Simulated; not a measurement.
YbS: from a first guess to the relaxed wurtzite type

First guess:

```
CELL_PARAMETERS angstrom
4.33016 0.00000 0.00000
-2.16508 3.75003 0.00000
0.00000 0.00000 7.05816
ATOMIC_POSITIONS crystal
Yb 0.33333 0.66667 0.00000
Yb 0.66667 0.33333 0.50000
S 0.33333 0.66667 0.37600
S 0.66667 0.33333 0.87600
```

All numbers below come from DFT, PBE, PAW with the program's default frozen-core files, scalar-relativistic.

Cell and atoms relax within the symmetry of the start on a 9×9×5 k mesh with 0.05 eV Fermi–Dirac smearing.

The start is built from a prototype, known or not as a phase of this compound; the cutoff is 420 eV.

Semilocal functionals without a Hubbard term describe localised f shells poorly; where the shell is localised, the real material differs.

Spin–orbit coupling is left out, though it moves levels of the heavy atoms by tenths of an eV or more.

Task: What is the pressure of the first guess?

Result: 2.51 GPa.

Task: What does it relax to?

Result: a = 4.734 Å, b = 4.734 Å, c = 5.571 Å, α = 90.00°, β = 90.00°, γ = 120.00° (conventional cell), 27.03 Å³ per atom:
```
CELL_PARAMETERS angstrom
4.73351 0.00000 0.00000
-2.36675 4.09934 0.00000
0.00000 0.00000 5.57130
ATOMIC_POSITIONS crystal
Yb 0.33333 0.66667 0.93801
Yb 0.66667 0.33333 0.43801
S 0.33333 0.66667 0.43799
S 0.66667 0.33333 0.93799
```
It has left the symmetry of the starting type.

Task: How much energy does the relaxation release?

Result: 157 meV/atom.

Cost: the run behind this (4 atoms in its input) took 3 min on one thread (processor not recorded). The program was a development build.
